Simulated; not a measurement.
Method: DFT PBE, scalar-relativistic, plane waves, PAW. Settings: cutoff 420 eV, Γ-centred meshes spaced at most about 0.3 Å⁻¹, and about 0.25 Å⁻¹ or finer for metals (2π included), Gaussian smearing. No spin polarisation in the final relaxations.

All energies are static (0 K, no zero-point motion).

Two relaxed structures of LaYO:

A.

```cif
data_structure
_symmetry_space_group_name_H-M 'P4/nmm:1'
_symmetry_Int_Tables_number 129
_cell_length_a 3.7384
_cell_length_b 3.7384
_cell_length_c 9.6994
_cell_angle_alpha 90.000
_cell_angle_beta 90.000
_cell_angle_gamma 90.000
_cell_volume 135.55
loop_
_atom_site_label
_atom_site_type_symbol
_atom_site_symmetry_multiplicity
_atom_site_Wyckoff_symbol
_atom_site_fract_x
_atom_site_fract_y
_atom_site_fract_z
_atom_site_occupancy
La1 La 2 c 0.50000 0.00000 0.62382 1
Y1 Y 2 c 0.00000 0.50000 0.87420 1
O1 O 2 c 0.00000 0.50000 0.64111 1
```

B.

```cif
data_structure
_symmetry_space_group_name_H-M 'P-6m2'
_symmetry_Int_Tables_number 187
_cell_length_a 3.7332
_cell_length_b 3.7332
_cell_length_c 7.0910
_cell_angle_alpha 90.000
_cell_angle_beta 90.000
_cell_angle_gamma 120.000
_cell_volume 85.59
loop_
_atom_site_label
_atom_site_type_symbol
_atom_site_symmetry_multiplicity
_atom_site_Wyckoff_symbol
_atom_site_fract_x
_atom_site_fract_y
_atom_site_fract_z
_atom_site_occupancy
La1 La 1 e 0.66667 0.33333 0.00000 1
Y1 Y 1 b 0.00000 0.00000 0.50000 1
O1 O 1 d 0.33333 0.66667 0.50000 1
```

Question: Which is lower in energy, and by how much?

Answer: A is lower, by 241 meV/atom. A has space group P4/nmm (No. 129), 22.6 Å³/atom and no gap on its mesh; B has space group P-6m2 (No. 187), 28.5 Å³/atom and no gap. Counting O atoms around La and Y (those within 1.25 times the shortest such distance or 1.15 times the sum of covalent radii; the shortest distance is added where it is long for a bond), A has La 5, Y 1 and B has La 6 from 4.1 Å, Y 3. The denser one is the lower, and pressure would at first widen the difference. In A, around La lie 5 O at 2.57–2.65 Å, 8 La at 3.57–3.74 Å and 4 Y at 3.59 Å; Y has 1 O at 2.26 Å, 4 La at 3.59 Å and 8 Y at 3.60–3.74 Å; O is surrounded by 1 Y at 2.26 Å and 5 La at 2.57–2.65 Å. In B, around La lie 6 La at 3.73 Å, 6 O at 4.15 Å and 6 Y at 4.15 Å; Y has 3 O at 2.16 Å, 6 Y at 3.73 Å and 6 La at 4.15 Å; O is surrounded by 3 Y at 2.16 Å, 6 O at 3.73 Å and 6 La at 4.15 Å. Both come from invented guesses.

With atoms moved at random, P4/nmm came back. Other cells relaxed within their symmetry can be saddle points.

Of two of the runs behind this (PBE cell relaxation; inputs of 3 to 6 atoms), the shorter took 16 s of wall time and the longer 90 s, on one thread of Intel Xeon Platinum 8559C (Emerald Rapids). Launch command: `dft run input.yaml --threads 1 --pin off --max-ram 2560MiB --backend cpu --events-out ev --progress --plain --runs-dir out`. The hosts were shared, so the times are rough. The program was a development build.
